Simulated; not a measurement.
Charge transition levels of F started on an O site next to H started in the widest void in α-quartz SiO2

Supercell of 73 atoms (a = 9.902 Å, b = 9.902 Å, c = 10.886 Å, α = 90.00°, β = 90.00°, γ = 120.00°), the single k point (¼, ¼, ¼) without its symmetry partners, the program with PAW and plane waves, without spin–orbit coupling. Each charge state was relaxed with PBEsol; other functionals are single points on PBEsol atoms; where several starts ran, each row takes the lowest. The valence top and gap of the host come from its small cell on a dense mesh, with the band extrema sought between the mesh points, lined up by the mean potential. Energies hold the monopole and alignment terms (assumed dielectric constant 4.5) and put the Fermi level at the host's valence top.

PBEsol (host gap 5.72 eV):

```
charge  energy less that of q = +1 (eV)  moment (μB)  nearest atoms to the placed atom or the middle of the vacant sites (Å)
    +1                            0.000          1.0                                        Si 1.75, Si 1.78, H 2.45, O 2.58
     0                            0.389  0 (no spin)                                         Si 1.59, H 2.09, O 2.44, O 2.65
```

Where do the PBEsol transition levels lie? A level (q/q′) is [E(q′) − E(q)]/(q − q′).

Among the charges computed, from the valence top: (+1/0) at 0.39 eV.

With a host gap of 7.67 eV, estimate where HSE06 puts the levels of the charges +1, 0.

Among the charges computed, from the valence top: (+1/0) at 1.51 eV.

HSE06 (host gap 7.67 eV):

```tsv
charge	energy less that of q = +1 (eV)	moment (μB)	nearest atoms to the placed atom or the middle of the vacant sites (Å)
+1	0.000	1.0	Si 1.75, Si 1.78, H 2.45, O 2.58
0	1.507	0 (no spin)	Si 1.59, H 2.09, O 2.44, O 2.65
```

By HSE06 the formation energies against the elements at the valence top are 0.14 eV (q = +1), 1.64 eV (q = 0). Which of these states is stable with the Fermi level 3.83 eV above the valence top?

E(q) + q·E_F gives 3.97 eV (q = +1), 1.64 eV (q = 0), so q = 0 (charges beyond the list could lie lower).

Each state relaxed from few starts and may have missed a lower structure; the structure can change with the charge, also beyond the atoms listed.

In both functionals the (+1/0) level lies low in the gap, so of the two charges computed the neutral one is favoured over most of the Fermi-level range. The geometry suggests why. In the neutral state fluorine has one short bond to silicon, 1.59 Å, typical of a terminal Si–F group. Fluorine brings one electron more than the oxygen it replaces, and hydrogen can take it up as a hydride-like partner, probably by capping the silicon left on the other side of the broken bridge. Removing an electron undoes this arrangement: fluorine then sits between two silicon atoms at 1.75 and 1.78 Å, a stretched, weak bridge. The level therefore includes a large structural rearrangement and shouldn't be read as a vertical ionisation energy. HSE06 puts it further above the valence top, probably in large part because exact exchange lowers the oxygen 2p band edge. The moment of the positive state fits an unpaired electron, but without a spin density it can't be assigned to atomic hydrogen rather than to an oxygen-centred hole.

Time and hardware: 16 of the runs behind this (inputs of 2 to 73 atoms) needed 1.5 s to 23 min of wall time each (median 16 s), on 2 to 8 threads of various AMD EPYC, Arm Neoverse and Intel Xeon processors (where recorded), plus one NVIDIA GB300 or H100 GPU for 9 of the runs. Among them: PBEsol single point (6 runs, 2 to 72 atoms), 1.5 to 27 s each on 7 to 8 threads, plus one NVIDIA GB300 GPU for 4 of the runs; HSE06 single point (8 runs, 2 to 73 atoms), 2.8 s to 23 min each on 2 to 8 threads, plus one NVIDIA GB300 or H100 GPU for 4 of the runs; PBEsol relaxation (73 atoms), 2.8 min on one NVIDIA H100 GPU, with 2 threads. This isn't a like-for-like benchmark. Some machines were shared, so the times are rough. The program was a development build.
